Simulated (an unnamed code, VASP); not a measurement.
# Two plane-wave programs on Fe

```
Fe
1.0
     0.00000    1.70055    1.70055
     1.70055    0.00000    1.70055
     1.70055    1.70055    0.00000
Fe
1
Direct
  0.00000 0.00000 0.00000
```

Alike in both runs: task single point; functional BLYP; k mesh 17 × 17 × 17; occupations fermi-dirac, width 0.1 eV; no spin polarisation.

|  | VASP | unnamed code |
| --- | --- | --- |
| version | VASP 6.6.1 | unnamed code |
| potentials or method | VASP PAW PBE potentials, release 64 (Fe) | plane waves (420 eV) with PAW, scalar-relativistic |
| plane-wave cutoff (eV) | 520 | 420 |
| valence electrons in the cell | 8 | 16 |

|  | VASP | unnamed code | unnamed code less VASP |
| --- | --- | --- | --- |
| pressure (GPa) | 25.6 | 25.6 | +0.01 |

The functional is the same, so the differences come from potentials, cutoffs and numerics. The two sets of potentials don't hold the same shells in valence.

Caveats: so large a pressure means that the cell lies far from this level's equilibrium, or that cutoff or potentials fall short (VASP); the potentials were made for another functional, which shifts forces and pressure (VASP); the run has no spin polarisation. Spin polarisation is off, so any magnetic state and its effect on volume and gap are missing.
